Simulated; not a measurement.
Level of theory: DFT PBE, scalar-relativistic, plane waves, PAW. Settings: cutoff 420 eV, Γ-centred meshes spaced at most about 0.3 Å⁻¹, and about 0.25 Å⁻¹ or finer for metals (2π included), Gaussian smearing. Collinear spin in cells that started with moments and kept them past the coarse steps, no spin elsewhere.

All energies are static (0 K, no zero-point motion).

Two relaxed structures of TiAsS₃:

A. (site moments Ti 1.6; S -0.1 (×3) μB)

```
CELL_PARAMETERS angstrom
4.68951 0.00000 0.00000
0.00000 4.68951 0.00000
0.00000 0.00000 4.68951
ATOMIC_POSITIONS crystal
Ti 0.50000 0.50000 0.50000
As 0.00000 0.00000 0.00000
S 0.50000 0.00000 0.00000
S 0.00000 0.50000 0.00000
S 0.00000 0.00000 0.50000
```

B. (site moments under 0.1 μB)

```
CELL_PARAMETERS angstrom
4.68318 0.00000 0.00000
0.00000 4.68318 0.00000
0.00000 0.00000 4.68318
ATOMIC_POSITIONS crystal
Ti 0.50000 0.50000 0.50000
As 0.00000 0.00000 0.00000
S 0.50000 0.00000 0.50000
S 0.00000 0.50000 0.50000
S 0.50000 0.50000 0.00000
```

**Question.** Which would you expect to be lower, and how large is the difference?

**Answer.** B is lower, by 0.39 eV/atom. A has the cubic perovskite type, space group Pm-3m (No. 221), 20.6 Å³/atom and no gap on its mesh; B has the cubic perovskite type, space group Pm-3m (No. 221), 20.5 Å³/atom and no gap. Counting S atoms around As and Ti (those within 1.25 times the shortest such distance or 1.15 times the sum of covalent radii; the shortest distance is added where it exceeds 1.18 times the sum of covalent radii), A has Ti 12 from 3.3 Å, As 6 and B has Ti 6, As 12 from 3.3 Å. Their magnetic states differ too. In A, around Ti lie 12 S at 3.32 Å; around As lie 6 S at 2.34 Å; S is surrounded by 2 As at 2.34 Å, 4 Ti at 3.32 Å and 8 S at 3.32 Å. In B, Ti has 6 S at 2.34 Å; around As lie 12 S at 3.31 Å (long against covalent radii, as for large ions); around S lie 2 Ti at 2.34 Å, 4 As at 3.31 Å and 8 S at 3.31 Å. Both come from invented guesses. A third cell relaxed alike, in P4mm, lies 0.45 eV/atom below the lower of the two.

Another magnetic order may lie lower. Cells relaxed within their symmetry can be saddle points.

Cost: 3 of the runs behind this (PBE cell relaxation; inputs of 5 atoms) needed 36 s to 1.8 min of wall time each, on one thread of Arm Neoverse V1. Launch command: `dft run input.yaml --threads 1 --pin off --max-ram 2560MiB --backend cpu --events-out ev --progress --plain --runs-dir out`. The hosts were shared with other jobs. The program was a development build.
